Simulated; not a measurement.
All numbers below come from DFT PBE, scalar-relativistic, plane waves, PAW. All cells share a 420 eV cutoff and Γ-centred k meshes spaced about 0.3 Å⁻¹ or finer (0.25 for metals, 2π included). Collinear spin where magnetic atoms keep a moment.

Temperature and zero-point effects are left out.

Two relaxed structures of YbAg2F2:

1. (ferromagnetic moments up to 0.2 μB)

```
CELL_PARAMETERS angstrom
3.58280 0.00000 0.00000
-1.79140 3.10280 0.00000
0.00000 0.00000 9.83675
ATOMIC_POSITIONS crystal
Yb 0.00000 0.00000 0.00000
Ag 0.33333 0.66667 0.40556
Ag 0.66667 0.33333 0.59444
F 0.33333 0.66667 0.90132
F 0.66667 0.33333 0.09868
```

2. (ferromagnetic moments up to 0.2 μB)

```
CELL_PARAMETERS angstrom
1.79527 1.03650 9.76497
-1.79527 1.03650 9.76497
0.00000 -2.07300 9.76497
ATOMIC_POSITIONS crystal
Yb 0.00000 0.00000 0.00000
Ag 0.19826 0.19826 0.19826
Ag 0.80174 0.80174 0.80174
F 0.36624 0.36624 0.36624
F 0.63376 0.63376 0.63376
```

Question: Which would you expect to be lower, and how large is the difference?

Answer: They are level within the accuracy (under 1 meV/atom apart). Cell 1 has space group P-3m1 (No. 164), 21.9 Å³/atom and no gap on its mesh; cell 2 has space group R-3m (No. 166), 21.8 Å³/atom and no gap. Counting F atoms around Ag and Yb (those within 1.25 times the shortest such distance or 1.15 times the sum of covalent radii, 1.27 where that leaves under three; the shortest distance is added where it exceeds 1.18 times the sum of covalent radii), cell 1 has Yb 6, Ag 3 from 3.7 Å and cell 2 has Yb 6, Ag 3 from 3.6 Å. Both come from trial cells of a structure search, whose lowest cell (P4mm, 20.1 Å³/atom) lies 41 meV/atom below the lower of the two.

For metals, differences of a few meV/atom aren't resolved. Weakly bound directions are ill-defined at this level, which has no dispersion term (P-3m1, R-3m), and this can change margins and order among such cells. The 4f shell of Yb is treated without a Hubbard U. The magnetic state reached may not be the lowest. Cells relaxed within their symmetry can be saddle points. Some candidate types were left out of the draw beforehand, so a known form may be missing.

Cost: 3 of the runs behind this (PBE cell relaxation; inputs of 5 atoms) took 4.3 to 16 min of wall time each, on one thread of Intel Xeon 6975P-C (Granite Rapids). Launch command: `dft run input.yaml --threads 1 --pin off --max-ram 2560MiB --backend cpu --events-out ev --progress --plain --runs-dir out`. The hosts were shared, and the program was a development build.
